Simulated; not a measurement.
Method: PBE, no spin polarisation; PAW, plane waves to 420 eV, 5×5×5 Γ-centred mesh, fermi-dirac occupations (width 0.1 eV), atoms fixed.

Computed maps in the lattice plane spanned by a (left to right, 5.56 Å, 17 points from zero) and b (bottom to top, 5.62 Å, 17 points from zero), 90° apart, at height 0.223 along c. The fields are smooth PAW ones with compensation charges, not the true ones near nuclei.

Valence density. Digits on a logarithmic scale: 0 up to 0.03 e/Å³, each further digit a factor of 1.6, 9 from 1.3 e/Å³ up:
```
77876543344433345
55655444566655444
33333345678876533
11111246888887542
00000246885688631
00000136886688531
00000035788887520
00000014678875310
00000002355553100
01100000123321000
23332100000000001
56664310000000013
78886520000000135
88888641000000246
87478742000000257
87588752100001357
88888643222222357
```

Problem. The cell is BeBr2. Which atoms lie within 0.2 Å of this plane, and where (fractions of a and b)?

Solution. Br at (0.11, 0.10), Br at (0.61, 0.68). The whole cell:
```
CELL_PARAMETERS angstrom
0.00000 0.00000 5.56094
5.62265 0.00000 0.00000
2.81133 5.21678 -2.78047
ATOMIC_POSITIONS crystal
Br 0.11171 0.09529 0.22342
Br 0.88829 0.90471 0.77658
Br 0.38829 0.31871 0.77658
Br 0.61171 0.68129 0.22342
Be 0.25000 0.00000 0.00000
Be 0.75000 0.00000 0.00000
```

Origin: a known structure type with other elements, at an estimated volume, so it need not be a known compound.

The run behind this (6 atoms in its input) took 72 s (wall time) on one thread (processor not recorded). The program was a development build.
